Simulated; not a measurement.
# CrPb2O5 — ¹⁷O NMR of the central transition

Cell: a COD entry, its atoms then relaxed with PBE in this cell.

Space group C2/m (No. 12); a = 14.0010, b = 5.6750, c = 7.1370 Å, β = 115.22°.

```csv
site,Wyckoff,site symmetry,x,y,z
Cr,4i,m,0.1701,0.0000,0.1612
Pb3,4i,m,0.4814,0.0000,0.2314
Pb5,4i,m,0.8555,0.0000,0.3854
O7,4i,m,0.0919,0.0000,0.9089
O9,4i,m,0.2949,0.0000,0.1965
O11,8j,1,0.6488,0.7356,0.2744
O15,4h,2,0.5000,0.2474,0.5000
```

One atom of each set is listed; the run and its k-mesh use a cell of 16 atoms with edges of 7.55, 7.55, 7.14 Å.

All values are calculated (DFT, r2SCAN, plane waves and PAW, scalar-relativistic, 500 eV cutoff, Γ-centred 4×4×3 k-points, Fermi–Dirac smearing 0.02 eV), not measured.

¹⁷O has I = 5/2 and Q = -25.58 mb (Pyykkö 2018); at 7.05 T its Larmor frequency is ν₀ = 40.7 MHz. Only the quadrupole interaction is simulated: positions count from each site's isotropic chemical shift, and J coupling is left out, as are shift anisotropy and dipolar coupling, which fast spinning averages.

Q: Give C_Q, η, the quadrupolar product P_Q = |C_Q|(1 + η²/3)^½, the second-order isotropic shift and the breadth of the pattern (fast magic-angle spinning) for each O site.

A: 

| site | first shell | C_Q (MHz) | η | P_Q (MHz) | δ_QIS (ppm) | breadth (kHz) |
| --- | --- | --- | --- | --- | --- | --- |
| O7 | 1 Cr at 1.66 Å; also 3 Pb at 2.50–3.04 Å | -1.95 | 0.04 | 1.95 | -13.8 | 1.21 |
| O9 | 1 Cr at 1.66 Å; also 3 Pb at 2.51–3.10 Å | -2.52 | 0.19 | 2.54 | -23.3 | 2.14 |
| O11 | 1 Cr at 1.65 Å; also 3 Pb at 2.69–3.05 Å | -1.90 | 0.27 | 1.92 | -13.4 | 1.25 |
| O15 | 4 Pb at 2.30–2.33 Å | -0.606 | 0.99 | 0.698 | -1.76 | 0.157 |

δ_QIS = −(ν_Q²/30ν₀²)[I(I+1) − 3/4](1 + η²/3) × 10⁶ ppm with ν_Q = 3|C_Q|/[2I(2I−1)]; it falls as 1/B₀² in ppm, and the breadth as 1/B₀ in kHz.

At O7, O9 and O11 V_zz points along its bond to Cr (within 12°) in each case.

The largest force is 0.6 eV/Å, so the atoms aren't at the calculated equilibrium and relaxing them would move these values. Without spin–orbit coupling the gradients at and beside Pb can be off by some per cent, at some sites by more.

The run behind this (16 atoms in its input) needed 86 s (wall time) on one thread of Arm Neoverse V1, with a peak memory of 1.5 GiB. Launch command: `dft run input.yaml --threads 1 --pin off --max-ram 3072MiB --backend cpu --events-out ev --progress --plain --runs-dir out`. The host was shared, so the time is rough. The program was a development build.
